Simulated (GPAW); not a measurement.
The system is CuO.

```xyz
4
Lattice="3.4221 0.0000 0.0000 0.0000 3.4221 0.0000 0.0000 0.0000 4.2605" Properties=species:S:1:pos:R:3 pbc="T T T"
Cu    0.0000    1.7110    0.0000
Cu    1.7110    0.0000    2.1302
O     0.0000    0.0000    1.0651
O     0.0000    0.0000    3.1953
```

Measurements of this composition are mostly on another form, of space group No. 15.

Base run:

- Program: GPAW 26.7.0
- Functional: r2SCAN
- Potentials or basis: GPAW PAW data sets (gpaw-data 1.2.1)
- Cutoff: 800 eV
- Basis: pw
- k mesh: 6 × 6 × 5
- Occupations: fermi-dirac, width 0.05 eV
- Spin: no spin polarisation

Its results: pressure -6.5 GPa.

**Question.** The run is repeated on the same cell with these changes: functional from r2SCAN to SCAN. What comes out?

**Answer.** Pressure -7.6 GPa.

Caveats: with this Cu data set, volumes or pressures lay over 1.5 % or 2 GPa off other programs in two to four cells of ten; the PAW data sets were made with another functional, which shifts forces and pressure a little; the run has no spin polarisation.

Not every run made on this cell is shown here.

Wall-clock times with 4 atoms in the input: r2SCAN band structure, 9.4 min; SCAN band structure, 10 min. They ran on one thread of Intel Xeon Platinum 8259CL (Skylake/Cascade Lake). This isn't a like-for-like benchmark. The hosts were shared with other jobs.
